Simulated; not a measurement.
# WS2: the cell at several levels of theory, part 2 of 2

The system is a WS2 bilayer, stacking AB', a generated structure that needn't be the ground state.

Plane waves. The steps go on from the part before.

## (3) Relaxing with r2SCAN+rVV10

The cell of step 2 is the starting point.

input.yaml reads:

```yaml
crystal:
  lattice:
    - [3.1572266833, 0.0, 0.0]
    - [-1.5786133416, 2.7342385132, 0.0]
    - [0.0, 0.0, 43.9001414432]
  atoms:
    - { symbol: W, position: [0.3333333333, 0.6666666667, 0.2432943286] }
    - { symbol: S, position: [0.6666666667, 0.3333333333, 0.2791682884] }
    - { symbol: S, position: [0.6666666667, 0.3333333333, 0.2073786321] }
    - { symbol: W, position: [0.0, 0.0, 0.3945168282] }
    - { symbol: S, position: [0.6666666667, 0.3333333333, 0.4304325248] }
    - { symbol: S, position: [0.6666666667, 0.3333333333, 0.3586428685] }
  periodic: [true, true, false]
kpoints:
  mp_grid: { grid: [12, 12, 1] }
hamiltonian:
  xc: r2scan
  dispersion: rvv10
scf:
  occupations: { method: fermi_dirac, width: 0.02 }
relax:
  f_tol: 0.005
  cell: {}
```

The run is started by

```bash
dft run input.yaml --threads 4 --pin off --max-ram 5529MiB --backend cpu --events-out ev --progress --plain --runs-dir out
```

Standard output (excerpt; [...] marks lines left out):

```text
Warning: RAYON_NUM_THREADS=4 ignored (pool sized by the plan → 4); use --threads N
[...]
Pseudopotentials: kind: paw
Pseudopotential: W, paw, valence charge 14, recommended cutoff 500 eV (meta_gga), W.paw
Pseudopotential: S, paw, valence charge 6, recommended cutoff 500 eV (meta_gga), S.paw
Functional definition: r2SCAN+rVV10
[...]
Crystal: 6 atoms, lattice volume = 378.973 Å³
Basis set: ecut = 500 eV, 9545 PW (Γ), exchange–correlation on 108×108×1440 points (64 copies of the dense FFT grid, shifted against one another)
Bands: 32, of which v1, the nominal top of the filled ones, is band 26 counted from 1 (25 counted from 0)
Symmetry: 12 space group operations
Space group: P-3m1 (ITA 164), of the structure as read, at distance tolerance 7.2e-5 Å
k-points: 19 of 144
[...]
rVV10 density: all electrons in the spheres
[...]
       -0.000000       0.000000       0.000000
  P = ½ c Tr σ = 0.0054 N/m
--- Relaxed structure (5 steps of the walk, 4 accepted, 1 SCFs on fresh bases) ---
  F+E_penalty+E_count = -24415.21954028 eV   max|allowed force component| = 3.018e-3 eV/Å   (the final SCF, on the basis selected at the relaxed cell)
  cell:  # Å, volume = 381.7689 Å³
    - [3.1688524183639957, -2.8973637928936365e-11, 1.7768867616077378e-131]
    - [-1.584426209156906, 2.7443066951614603, -5.415348629375728e-131]
    - [2.470699382285851e-130, -7.268267920003339e-130, 43.9001414432]
  atoms:
    - { symbol: W, position: [0.33333333333333337, 0.6666666666666667, 0.2411937794041242] }
    - { symbol: S, position: [0.6666666666666665, 0.33333333333333337, 0.2767943507272031] }
    - { symbol: S, position: [0.6666666666666665, 0.33333333333333337, 0.20559461840965773] }
    - { symbol: W, position: [-4.1119371297970696e-18, 1.8503717076008887e-17, 0.39661737746254255] }
    - { symbol: S, position: [0.6666666666666665, 0.33333333333333337, 0.43221653845700886] }
    - { symbol: S, position: [0.6666666666666665, 0.33333333333333337, 0.3610168061394636] }
```

Run time: 47 s. Hardware: 4 threads of AMD EPYC 9R45 (Zen 5), shared host; peak memory 2 GiB.

Step by step:

```csv
step,energy change (meV/atom),largest force (eV/Å),area (Å²/atom)
1,0.0,0.2364,1.439
2*,1.3,0.3203,1.469
3,-2.2,0.0156,1.450
4,-2.2,0.0086,1.449
5,-2.2,0.0030,1.449
6,-2.3,0.0030,1.449
```

A star marks a trial step that the optimiser took back.

The table lists every geometry solved, with passes on a fresh basis, whose energies don't compare exactly with the rows above.

```
                       before  after    change
                a (Å)   3.157  3.169   +0.37 %
       area (Å²/atom)   1.439  1.449   +0.74 %
shortest distance (Å)   2.409  2.406   -0.11 %
        thickness (Å)   9.792  9.949  +0.157 Å
```

## (4) Relaxation with PBE-D4

Edit input.yaml of step 3 so:

```diff
@@ -16,4 +16,4 @@
 hamiltonian:
-  xc: r2scan
-  dispersion: rvv10
+  xc: pbe
+  dispersion: d4
 scf:
```

The run is started by

```bash
dft run input.yaml --threads 4 --pin off --max-ram 5529MiB --backend cpu --events-out ev --progress --plain --runs-dir out
```

Standard output (excerpt; [...] marks lines left out):

```text
Warning: RAYON_NUM_THREADS=4 ignored (pool sized by the plan → 4); use --threads N
[...]
Pseudopotentials: kind: paw
Pseudopotential: W, paw, valence charge 14, recommended cutoff 420 eV (normal), W.paw
Pseudopotential: S, paw, valence charge 6, recommended cutoff 420 eV (normal), S.paw
Functional definition: PBE
[...]
Crystal: 6 atoms, lattice volume = 378.973 Å³
Basis set: ecut = 420 eV, 7299 PW (Γ), exchange–correlation on 48×48×600 points (8 copies of the dense FFT grid, shifted against one another)
Bands: 32, of which v1, the nominal top of the filled ones, is band 26 counted from 1 (25 counted from 0)
Symmetry: 12 space group operations
Space group: P-3m1 (ITA 164), of the structure as read, at distance tolerance 7.2e-5 Å
k-points: 19 of 144
[...]
SCF iter   1: F=—  HF=-24385.071087 eV  |F-HF|=—  |Δ(HF+E_count)|=         —  Δρ=3.14e-3  dr2=6.28e-2  ethr=1.77e-3  ⟨swp⟩=14.3  Hψ=4596  notcnv=0
[...]
        0.000000      -0.000000       0.000000
  P = ½ c Tr σ = 0.0310 N/m
--- Relaxed structure (3 steps of the walk, 2 accepted, 1 SCFs on fresh bases) ---
  F+E_penalty+E_count = -24385.08017759 eV   max|allowed force component| = 3.193e-3 eV/Å   (the final SCF, on the basis selected at the relaxed cell)
  cell:  # Å, volume = 378.6897 Å³
    - [3.156047271232984, -2.8856557426059874e-11, -1.8646022326875448e-131]
    - [-1.5780236355915016, 2.733217112446749, 3.8302333791671126e-131]
    - [-2.5926647010358335e-130, 4.65283608639883e-130, 43.9001414432]
  atoms:
    - { symbol: W, position: [0.3333333333333333, 0.6666666666666665, 0.24299964153411022] }
    - { symbol: S, position: [0.6666666666666665, 0.33333333333333326, 0.2788798513076798] }
    - { symbol: S, position: [0.6666666666666665, 0.33333333333333326, 0.20708647327396637] }
    - { symbol: W, position: [-4.1119371297970696e-18, 1.850371707600888e-17, 0.39481151533255654] }
    - { symbol: S, position: [0.6666666666666665, 0.33333333333333326, 0.4307246835927003] }
    - { symbol: S, position: [0.6666666666666665, 0.33333333333333326, 0.3589313055589869] }
```

Run time: 7.2 s. Hardware: 4 threads of AMD EPYC 9R45 (Zen 5), shared host; peak memory 0.88 GiB.

The path of the relaxation:

```csv
step,energy change (meV/atom),largest force (eV/Å),area (Å²/atom)
1,0.0,0.0153,1.439
2*,0.0,0.0239,1.438
3,0.0,0.0032,1.438
4,0.0,0.0032,1.438
```

A star marks a trial step that the optimiser took back.

The table lists every geometry solved, with passes on a fresh basis, whose energies don't compare exactly with the rows above.

|  | before | after | change |
| --- | --- | --- | --- |
| a (Å) | 3.157 | 3.156 | -0.04 % |
| area (Å²/atom) | 1.439 | 1.438 | -0.07 % |
| shortest distance (Å) | 2.409 | 2.409 | -0.01 % |
| thickness (Å) | 9.792 | 9.818 | +0.026 Å |

## (5) All levels compared

This closing draws on all 2 parts.

| level | a (Å) | area (Å²/atom) | SCF geometries |
| --- | --- | --- | --- |
| PBE-D3(BJ) | 3.157 | 1.439 | 10 |
| r2SCAN+rVV10 | 3.169 | 1.449 | 6 |
| PBE-D4 | 3.156 | 1.438 | 4 |

From the start to the first minimum the area moved by -23.1 %. The area runs from PBE-D4 (least) to r2SCAN+rVV10 (most), a spread of 0.8 %, or 0.4 % in length if all axes shared it alike.
